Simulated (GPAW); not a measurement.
VAs:

```
CELL_PARAMETERS angstrom
3.06811 0.00000 0.00000
0.00000 3.06811 0.00000
0.00000 0.00000 3.06811
ATOMIC_POSITIONS crystal
V 0.00000 0.00000 0.00000
As 0.50000 0.50000 0.50000
```

The cell was built by a generator and needn't be a form met in nature.

Base run:

| Property | Result |
| --- | --- |
| Program | GPAW 26.7.0 |
| Functional | SCAN |
| Potentials or basis | GPAW PAW data sets (gpaw-data 1.2.1) |
| Cutoff | 600 eV |
| Basis | pw |
| k mesh | 9 × 9 × 9 |
| Occupations | fermi-dirac, width 0.05 eV |
| Spin | collinear spin, ferromagnetic start |
| Starting moments | [2.0, 0.0] μB |

Its results: band gap on the k mesh none (metal or under the smearing width); pressure -4.6 GPa; net moment 0.30 μB per cell; site moments V +0.30; As -0.04 μB.

The run is repeated on the same cell with these changes: functional from SCAN to r2SCAN. What comes out?

Band gap on the k mesh none (metal or under the smearing width); pressure -0.7 GPa; net moment -0.27 μB per cell; site moments V -0.27; As +0.03 μB.

Caveats: the PAW data sets were made with another functional, which shifts forces and pressure a little.

Not every run made on this cell is shown here.

Wall-clock times with 2 atoms in the input: SCAN single point, 6 min; r2SCAN single point, 7.7 min. They ran on one thread of Intel Xeon at 2.5 GHz (Skylake/Cascade Lake). This isn't a like-for-like benchmark. The hosts were shared with other jobs.
